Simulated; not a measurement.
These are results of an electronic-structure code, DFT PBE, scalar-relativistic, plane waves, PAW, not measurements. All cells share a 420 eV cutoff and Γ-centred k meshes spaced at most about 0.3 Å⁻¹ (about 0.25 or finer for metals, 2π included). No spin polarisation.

Temperature and zero-point effects are left out.

Question: Which of these relaxed structures of Si2P is the lowest in energy?
A.

```
Si P
1.0
    -1.54107    1.54107    4.58261
     1.54107   -1.54107    4.58261
     1.54107    1.54107   -4.58261
Si P
2 1
Cartesian
  0.0000 0.0000 3.1845
  0.0000 0.0000 5.9807
  0.0000 0.0000 0.0000
```

B.

```
Si P
1.0
    -2.15878    2.15878    2.63764
     2.15878   -2.15878    2.63764
     2.15878    2.15878   -2.63764
Si P
2 1
Direct
  0.75000 0.25000 0.50000
  0.25000 0.75000 0.50000
  0.00000 0.00000 0.00000
```

Answer: A. The other, B, lies 106 meV/atom higher. Forms: A I4/mmm; B I4/mmm. Counting P atoms around Si (those within 1.25 times the shortest such distance or 1.15 times the sum of covalent radii; a plus sign parts nearer from farther groups; the shortest distance is added where it is long for a bond): A has Si 4+1 from 2.6 Å; B has Si 4. Both come from invented guesses. The lowest form computed isn't among them: it has space group P-3m1 (No. 164), 22.4 Å³/atom and lies 0.53 eV/atom below the best shown. Even the lowest of the cells shown lies +0.47 eV/atom against the elements.

In I4/mmm at 14.5 Å³/atom, I4/mmm at 16.4 Å³/atom an odd number of electrons in the primitive cell allows no gap without spin; a larger cell or a magnetic state could open one. Cells relaxed within their symmetry can be saddle points. Some candidate types were left out of the draw beforehand, so a known form may be missing.
